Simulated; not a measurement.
Theory: DFT PBE, scalar-relativistic, plane waves, PAW. All cells share a 420 eV cutoff and Γ-centred k meshes spaced at most about 0.3 Å⁻¹ (about 0.25 or finer for metals, 2π included). No spin polarisation.

Each guess is relaxed in cell and atoms at zero pressure, on a coarse mesh first where it starts far from rest and then on a converged one. The steps can't lower the symmetry of the start, but it can rise. Energies are static (0 K, no zero-point motion).

Two unrelaxed guesses for CdGa₂O₃:

A.

```yaml
crystal:
  lattice:
    - [3.02730, 0.00000, 0.00000]
    - [0.00000, 3.02730, 0.00000]
    - [0.00000, 0.00000, 9.05074]
  atoms:
    - { symbol: Cd, position: [0.00000, 0.00000, 0.00000] }
    - { symbol: Ga, position: [0.00000, 0.00000, 0.33426] }
    - { symbol: Ga, position: [0.00000, 0.00000, 0.66574] }
    - { symbol: O, position: [0.50000, 0.50000, 0.18374] }
    - { symbol: O, position: [0.50000, 0.50000, 0.50000] }
    - { symbol: O, position: [0.50000, 0.50000, 0.81626] }
```

B.

```yaml
crystal:
  lattice:
    - [2.43494, -4.35074, 0.00000]
    - [2.43494, 4.35074, 0.00000]
    - [0.00000, 0.00000, 4.02887]
  atoms:
    - { symbol: Cd, position: [0.50000, 0.50000, 0.00000] }
    - { symbol: Ga, position: [0.00000, 0.50000, 0.50000] }
    - { symbol: Ga, position: [0.50000, 0.00000, 0.50000] }
    - { symbol: O, position: [0.17686, 0.82314, 0.00000] }
    - { symbol: O, position: [0.82314, 0.17686, 0.00000] }
    - { symbol: O, position: [0.00000, 0.00000, 0.50000] }
```

Question: Where do they end, and which end is lower?

Answer: A ends lower, by 31 meV/atom. A: P4/mmm at 13.8 Å³/atom → P4/mmm at 11.8 Å³/atom; B: Cmmm at 14.2 Å³/atom → Cmmm at 14.3 Å³/atom. Counting O atoms around Cd and Ga (those within 1.25 times the shortest such distance or 1.15 times the sum of covalent radii; a plus sign parts nearer from farther groups; the shortest distance is added where it is long for a bond), the end of A has Cd 8 from 2.5 Å, Ga 8 from 2.5 Å and the end of B has Cd 2, Ga 4+2. End of A. Conventional cell: a = 2.871 Å, c = 8.619 Å. Cd has 8 O at 2.53 Å, 4 Cd at 2.87 Å and 2 Ga at 2.89 Å; Ga is surrounded by 8 O at 2.46–2.48 Å, 5 Ga at 2.84–2.87 Å and 1 Cd at 2.89 Å; O on a site of symmetry 4mm is surrounded by 4 Ga at 2.46 Å, 4 Cd at 2.53 Å and 6 O at 2.80–3.02 Å; 1 more site not described. End of B. Conventional cell: a = 5.309 Å, b = 9.406 Å, c = 3.426 Å. Cd has 2 O at 2.07 Å; around Ga lie 4 O at 2.18 Å, 2 Ga at 2.65 Å and 2 O at 2.70 Å; O on a site of symmetry m2m has 1 Cd at 2.07 Å and 4 Ga at 2.18 Å; 1 more site not described.

Ends held by symmetry can be saddle points. Neither end is the lowest form computed: that has space group P-4m2 (No. 115) and lies 0.39 eV/atom below the better end. Some types were kept out of the candidates beforehand, so the set may lack a known form.
